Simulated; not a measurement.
Relaxed sheet of GaPH₂ (a trial structure of the chair type), cell area A = 13.023 Å²:

```
Ga P H
1.0
     3.87787    0.00000    0.00000
    -1.93893    3.35833    0.00000
     0.00000    0.00000   32.00000
Ga P H
1 1 2
Direct
  0.33333 0.66667 0.51235
  0.66667 0.33333 0.48789
  0.33333 0.66667 0.56099
  0.66667 0.33333 0.44346
```

Method: DFT PBE+D3(BJ), scalar-relativistic, plane waves, PAW. Settings: cutoff 420 eV, Γ-centred mesh 9×9×1 on the computed 4-atom cell, Gaussian smearing of 0.02 eV; no spin polarisation. No periodic images along c.

Under biaxial strain, atoms relaxed, stress positive in compression; ΔE is the free energy at this smearing, of which the stress is the derivative:

| strain (%) | σxx (N/m) | σyy (N/m) | ΔE (meV/cell) | thickness (Å) |
| --- | --- | --- | --- | --- |
| -2 | 1.311 | 1.311 | 20.46 | 3.791 |
| +2 | -1.108 | -1.108 | 18.78 | 3.734 |

(1) Which in-plane elastic constants follow from the stresses?

(2) Do the energies agree?

(3) The unstrained thickness between the outer atoms is 3.761 Å. How does it respond?

(4) The gap on the k mesh is 2.740 eV at −2 %, 2.491 eV unstrained and 2.243 eV at +2 %. What is its slope?

Results:

(1) With εxx = εyy = ε the tension along x is (C11 + C12)ε. The central difference gives C11 + C12 = (1.311 − (-1.108))/0.04 = 60.5 N/m and C22 + C12 = 60.5 N/m. The layer modulus for a change of area, (C11 + C22 + 2C12)/4, is 30.2 N/m.

(2) The second difference [ΔE(−ε) + ΔE(+ε)]/(A·ε²) = (20.46 + 18.78) meV/(13.023 Å² × 0.0004) × 16.02 N/m per eV/Å² = 120.7 N/m should equal C11 + C22 + 2C12 = 121.0 N/m; they differ by 0.2 %, so the two routes agree. The stress in compression and in tension differ in size because of the third-order constants.

(3) d ln t/dε = (3.734 − 3.791)/(3.761 × 0.04) = -0.38: the sheet thins as it is stretched, as its bonds turn towards the plane.

(4) On the stretched side -124 meV a percent, on the compressed side -125 meV a percent.

The sheet takes up biaxial strain partly by flattening its Ga-P framework, so that bending of bond angles relieves some of the bond stretching. The Ga-H and P-H bonds stand normal to the layer and are not loaded directly, so the thinning probably comes mostly from reduced buckling. Compression costs more energy than an equal extension, as expected when short-range repulsion rises faster than bonding weakens.

The gap falls steadily from compression to tension. A likely reason is that longer Ga-P bonds have weaker orbital overlap, which reduces the bonding-antibonding separation and lowers an antibonding, s-rich conduction edge relative to the p-like valence edge. The nearly equal slopes on both sides suggest that the band edges keep their character over this range. The absolute gaps are probably too small, as is usual for a semilocal functional, though their strain dependence should be more reliable. Equal biaxial loading fixes only the sum of C11 and C12, leaving the in-plane Young's modulus, Poisson ratio and shear stiffness undetermined.

Wall time of the runs with 4 atoms in the input, where recorded: PBE+D3(BJ) cell relaxation, 36 s; PBE+D3(BJ) relaxation (5 runs), 31 to 52 s each. They ran on one thread (processor not recorded). The times give a sense of scale, and aren't a controlled comparison. The program was a development build.
